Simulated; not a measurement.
# AgAu (P1) in the unnamed code: convergence with k mesh

Aim: find how far k mesh must go before the results for AgAu settle, at LDA. This setting moves, with any that are tied to it; all else stays.

All numbers are computed with the unnamed code; they aren't measurements. Logs are shortened: lines on timing, memory, paths and dates and some standing lists are left out, and cuts for length are marked.

## (1) The cell of the first run

The typed cell holds 2 atoms: a = 3.057 Å, b = 3.057 Å, c = 4.295 Å, α = 90.00°, β = 90.00°, γ = 90.00°.

The cell was built by a generator and needn't be a form met in nature.

The cell isn't the ideal one: atoms moved at random, drawn with an rms of 0.05 Å.

## (2) With k mesh 3 × 3 × 2

The input, input.yaml:

```yaml
crystal:
  lattice:
    - [3.05738032, 0.0, 0.0]
    - [0.0, 3.05738032, 0.0]
    - [0.0, 0.0, 4.29529298]
  atoms:
    - { symbol: Ag, position: [0.008611, -0.00308, -0.006875] }
    - { symbol: Au, position: [0.494016, 0.503287, 0.499911] }
hamiltonian:
  xc: lda
  pseudopotentials: { kind: paw, source: jth, xc_functional: pbe }
kpoints:
  mp_grid: { grid: [3, 3, 2] }
scf:
  occupations: { method: cold, width: 0.1 }
output:
  forces: true
  stress: true
  eigenvalues: true
```

Potentials or basis: JTH PAW.

The run is started by

```sh
> dft run input.yaml --threads 2 --pin off --max-ram 5632MiB --backend cpu --events-out ev --progress --plain --runs-dir out
```

It took 1.8 s on 2 threads of Arm Neoverse V1, shared host; peak memory 0.32 GiB.

What came out:

```yaml
Free_energy: -14967.3788 eV
Pressure: -20.9 GPa
Largest_force: 0.056 eV/Å
Band_gap_on_the_k_mesh: none (metal or under the smearing width)
```

## (3) With k mesh 3 × 3 × 3

input.yaml, as its differences from that of step 2:

```diff
@@ -12,3 +12,3 @@
 kpoints:
-  mp_grid: { grid: [3, 3, 2] }
+  mp_grid: { grid: [3, 3, 3] }
 scf:
```

Potentials or basis: JTH PAW.

The run is started by

```sh
> dft run input.yaml --threads 2 --pin off --max-ram 5632MiB --backend cpu --events-out ev --progress --plain --runs-dir out
```

Run time: 2.3 s. Hardware: 2 threads of Arm Neoverse V1, shared host; peak memory 0.34 GiB.

Results:

- Free energy: -14967.3104 eV
- Pressure: -19.4 GPa
- Largest force: 0.046 eV/Å
- Band gap on the k mesh: none (metal or under the smearing width)

## (4) With k mesh 4 × 4 × 3

input.yaml, as its differences from that of step 3:

```diff
@@ -12,3 +12,3 @@
 kpoints:
-  mp_grid: { grid: [3, 3, 3] }
+  mp_grid: { grid: [4, 4, 3] }
 scf:
```

The run is started by

```sh
> dft run input.yaml --threads 2 --pin off --max-ram 5632MiB --backend cpu --events-out ev --progress --plain --runs-dir out
```

Run time: 4.8 s. Hardware: 2 threads of Arm Neoverse V1, shared host; peak memory 0.37 GiB.

What came out:

* Free energy: -14966.8545 eV
* Pressure: -18.8 GPa
* Largest force: 0.057 eV/Å
* Band gap on the k mesh: none (metal or under the smearing width)

## (5) With k mesh 5 × 5 × 4

input.yaml, as its differences from that of step 4:

```diff
@@ -12,3 +12,3 @@
 kpoints:
-  mp_grid: { grid: [4, 4, 3] }
+  mp_grid: { grid: [5, 5, 4] }
 scf:
```

The run is started by

```sh
> dft run input.yaml --threads 2 --pin off --max-ram 5632MiB --backend cpu --events-out ev --progress --plain --runs-dir out
```

Run time: 8.2 s. Hardware: 2 threads of Arm Neoverse V1, shared host; peak memory 0.44 GiB.

What came out:

```
Free energy            : -14967.1520 eV
Pressure               : -19.4 GPa
Largest force          : 0.053 eV/Å
Band gap on the k mesh : none (metal or under the smearing width)
```

## (6) With k mesh 6 × 6 × 5

input.yaml, as its differences from that of step 5:

```diff
@@ -12,3 +12,3 @@
 kpoints:
-  mp_grid: { grid: [5, 5, 4] }
+  mp_grid: { grid: [6, 6, 5] }
 scf:
```

Potentials or basis: JTH PAW.

The run is started by

```sh
> dft run input.yaml --threads 2 --pin off --max-ram 5632MiB --backend cpu --events-out ev --progress --plain --runs-dir out
```

It took 15 s on 2 threads of Arm Neoverse V1, shared host; peak memory 0.55 GiB.

Results (log left out):

```
Free energy            : -14967.0250 eV
Pressure               : -18.9 GPa
Largest force          : 0.055 eV/Å
Band gap on the k mesh : none (metal or under the smearing width)
```

## (7) With k mesh 8 × 8 × 6

input.yaml, as its differences from that of step 6:

```diff
@@ -12,3 +12,3 @@
 kpoints:
-  mp_grid: { grid: [6, 6, 5] }
+  mp_grid: { grid: [8, 8, 6] }
 scf:
```

The run is started by

```sh
> dft run input.yaml --threads 2 --pin off --max-ram 5632MiB --backend cpu --events-out ev --progress --plain --runs-dir out
```

Wall time 31 s (2 threads of Arm Neoverse V1, shared host); peak memory 0.84 GiB.

The run converged. Its results:

* Free energy: -14967.0630 eV
* Pressure: -18.7 GPa
* Largest force: 0.055 eV/Å
* Band gap on the k mesh: none (metal or under the smearing width)

## (8) With k mesh 10 × 10 × 7

input.yaml, as its differences from that of step 7:

```diff
@@ -12,3 +12,3 @@
 kpoints:
-  mp_grid: { grid: [8, 8, 6] }
+  mp_grid: { grid: [10, 10, 7] }
 scf:
```

The run is started by

```sh
> dft run input.yaml --threads 2 --pin off --max-ram 5632MiB --backend cpu --events-out ev --progress --plain --runs-dir out
```

Wall time 53 s (2 threads of Arm Neoverse V1, shared host); peak memory 1.3 GiB.

The run converged. Its results:

```
Free energy            : -14967.0713 eV
Pressure               : -18.6 GPa
Largest force          : 0.050 eV/Å
Band gap on the k mesh : none (metal or under the smearing width)
```

## (9) With k mesh 12 × 12 × 9

input.yaml, as its differences from that of step 8:

```diff
@@ -12,3 +12,3 @@
 kpoints:
-  mp_grid: { grid: [10, 10, 7] }
+  mp_grid: { grid: [12, 12, 9] }
 scf:
```

Potentials or basis: JTH PAW.

The run is started by

```sh
> dft run input.yaml --threads 2 --pin off --max-ram 5632MiB --backend cpu --events-out ev --progress --plain --runs-dir out
```

Wall time 1.8 min (2 threads of Arm Neoverse V1, shared host); peak memory 2.1 GiB.

The run converged. Its results:

| Property | Result |
| --- | --- |
| Free energy | -14967.0750 eV |
| Pressure | -18.6 GPa |
| Largest force | 0.051 eV/Å |
| Band gap on the k mesh | none (metal or under the smearing width) |

## (10) With k mesh 14 × 14 × 10

input.yaml, as its differences from that of step 9:

```diff
@@ -12,3 +12,3 @@
 kpoints:
-  mp_grid: { grid: [12, 12, 9] }
+  mp_grid: { grid: [14, 14, 10] }
 scf:
```

Potentials or basis: JTH PAW.

The run is started by

```sh
> dft run input.yaml --threads 2 --pin off --max-ram 5632MiB --backend cpu --events-out ev --progress --plain --runs-dir out
```

The program printed:

```text
Warning: the checks of this Ag dataset prove no rule for summing its radial tables, as where they were carried onto another mesh than they were made on, and Gregory's rule is taken, under which a leading mesh point left out moves its sums only by what lay on the interval it spanned. That does not make them correct, and they differ from Quantum ESPRESSO's on this file; a re-export a fraction of a mesh step off can move them. hamiltonian.pseudopotentials.radial_quadrature: simpson_from_first_knot sums it by `pw.x`'s rule; on a PAW file no value gives `pw.x`'s numbers. What more to know: hamiltonian.pseudopotentials.radial_quadrature, in the input reference
Warning: the checks of this Au dataset prove no rule for summing its radial tables, as where they were carried onto another mesh than they were made on, and Gregory's rule is taken, under which a leading mesh point left out moves its sums only by what lay on the interval it spanned. That does not make them correct, and they differ from Quantum ESPRESSO's on this file; a re-export a fraction of a mesh step off can move them. hamiltonian.pseudopotentials.radial_quadrature: simpson_from_first_knot sums it by `pw.x`'s rule; on a PAW file no value gives `pw.x`'s numbers. What more to know: hamiltonian.pseudopotentials.radial_quadrature, in the input reference
Warning: RAYON_NUM_THREADS=2 ignored (pool sized by the plan → 2); use --threads N
Engine: dft, aarch64-unknown-linux-gnu
Pseudopotentials: kind: paw
Pseudopotential: Ag, paw, valence charge 11, recommended cutoff 1380 eV (normal), Ag.paw
Pseudopotential: Au, paw, valence charge 11, recommended cutoff 750 eV (normal), Au.paw
Functional definition: SPW92
  exchange = slater_x
  correlation = pw_c
Crystal: 2 atoms, lattice volume = 40.151 Å³
Basis set: ecut = 1380 eV, 4663 PW (Γ)
Bands: 15, of which v1, the nominal top of the filled ones, is band 11 counted from 1 (10 counted from 0)
Symmetry: 1 space group operations
Space group: P1 (ITA 1), of the structure as read, at distance tolerance 3.4e-5 Å
k-points: 984 of 1960 (time reversal used)
Non-local potential: Ag, projectors of the file, l = 0: 2, l = 1: 2, l = 2: 2
Non-local potential: Au, projectors of the file, l = 0: 2, l = 1: 2, l = 2: 2
PAW form: soft (Blöchl's): semilocal exchange-correlation on the pseudo side does not see the compensation charge
PAW frozen core: Ag, regenerated for the run's functional, and the local potential with it (the file was generated under x = pbe(κ = 0.804, μ = 0.2195149727645171), c = pbe(β = 0.06672455060314922))
PAW one-centre angular grid: Ag, 590 points (default); XC on 64 Gauss nodes
PAW one-centre angular grid: Au, 590 points (default); XC on 64 Gauss nodes
Initial density: superposition of atomic densities (chi_scale 0.1, normalization cell, long waves kept (reshape's long-wave potential 0.00 eV rms))
[... 14 lines left out ...]
SCF converged after 9 iterations
Stability not checked: this state was not tested for a lower state beside it, because cold or Methfessel-Paxton smearing, or corrected tetrahedra, fill the levels in a way that the test cannot read (fill_not_monotonic; see scf.lower_state_search)
Free energy (F): -14967.077346 eV
Harris-Foulkes:  -14967.077346 eV  (|F-HF|=2.28e-9)
Internal energy: -14967.077147 eV  (E = F + TS)
E sigma→0 (E₀):  -14967.077280 eV
Entropy (-TS):   -0.000199 eV (-0.100 meV/atom)
Fermi energy:    11.104001 eV
--- Per-component energies (eV) ---
  E_band       = 164.704292
  E_kinetic    = 516.119474
  E_local      = -749.319321  (includes V_loc(G=0)·N_el)
  E_nonlocal   = 278.955910
  E_hartree    = 308.796483
  E_xc         = -407.436064
  E_vxc        = -198.901350  (∫ρ·V_xc dr)
  E_paw        = -13062.837899  (= ΣΔE_a)
  E_vpaw       = -299.744839  (= ΣTr[D̂ρ^β])
  E_aug_tail   = 0.000002  (compensation charges beyond the density's cutoff)
  E_ewald      = -1851.375594
  E_core_change = 0.019862  (= ΣΔE_core)
  E_smearing   = -0.000199  (= −TS)
  E_closure    = -0.000000  (closes the sum)
  Σ components = -14967.077346   (vs F -14967.077346, Δ=0.00e0)
--- Forces (eV/Å), atoms counted from 1 ---
  atom   1  Ag    -0.02816465     0.01244761     0.04443354
  atom   2  Au     0.02816446    -0.01244760    -0.04437722
  max |Σ_I F_I| component: 5.63e-5 eV/Å
--- Stress (GPa, compression-positive) ---
      -18.736376      -0.014915      -0.049522
       -0.014915     -18.725814       0.021741
       -0.049522       0.021741     -18.483448
  P = ⅓ Tr σ = -18.6485 GPa (-186.485 kbar)
--- Band table (eV; the first three rows and the last of 984) ---
  k-point 0: bands = ["3.5655", "5.6538", "5.7777", "7.0738", "7.0795", "7.1317", "7.9024", "8.0771", "8.9653", "9.0555", "9.0617", "12.8037", "16.3738", "20.8011", "20.8092"]
  k-point 1: bands = ["3.6581", "5.6891", "5.8070", "7.0926", "7.1067", "7.1144", "7.9132", "8.0398", "8.9520", "8.9942", "9.0002", "12.0571", "17.2875", "20.9742", "20.9812"]
  k-point 2: bands = ["3.9283", "5.7864", "5.8928", "6.9869", "7.2032", "7.2101", "7.9362", "7.9436", "8.8249", "8.8281", "8.9184", "10.7264", "19.1252", "21.4763", "21.4802"]
  k-point 983: bands = ["6.3295", "6.3907", "6.7623", "6.7673", "6.9800", "6.9864", "7.8151", "8.3257", "8.5157", "9.5156", "14.9446", "16.3282", "16.3364", "16.8262", "17.1361"]
```

It took 2.6 min on 2 threads of Arm Neoverse V1, shared host; peak memory 3 GiB.

What came out:

| Property | Result |
| --- | --- |
| Free energy | -14967.0773 eV |
| Pressure | -18.6 GPa |
| Largest force | 0.054 eV/Å |
| Band gap on the k mesh | none (metal or under the smearing width) |

## (11) Result

```
      k mesh  energy less the tightest run, at zero smearing (meV/atom)  pressure (GPa)  largest force (eV/Å)  SCF cycles  CPU time (s)  peak memory (GiB)
   3 × 3 × 2                                                    -150.14          -20.88                 0.056           9           3.4               0.32
   3 × 3 × 3                                                    -115.71          -19.42                 0.046           8           4.5               0.34
   4 × 4 × 3                                                     111.49          -18.79                 0.057           9           9.4               0.37
   5 × 5 × 4                                                     -36.99          -19.38                 0.053           9            16               0.44
   6 × 6 × 5                                                      26.06          -18.92                 0.055           9            29               0.55
   8 × 8 × 6                                                       7.10          -18.71                 0.055           9            62               0.84
 10 × 10 × 7                                                       3.10          -18.57                 0.050           9           110                1.3
 12 × 12 × 9                                                       1.02          -18.61                 0.051           9           220                2.1
14 × 14 × 10                                                       0.00          -18.65                 0.054           9           320                  3
```

Against the tightest run, the pressure stays within 0.1 GPa from 8 × 8 × 6 on; the largest force stays within 0.005 eV/Å from 4 × 4 × 3 on. Not settled before the last step: the energy (to 1 meV/atom). Meshes of other sizes hit other points, so gaps and Fermi surfaces needn't settle smoothly. The tightest run that finished is the yardstick and may itself not be fully converged.
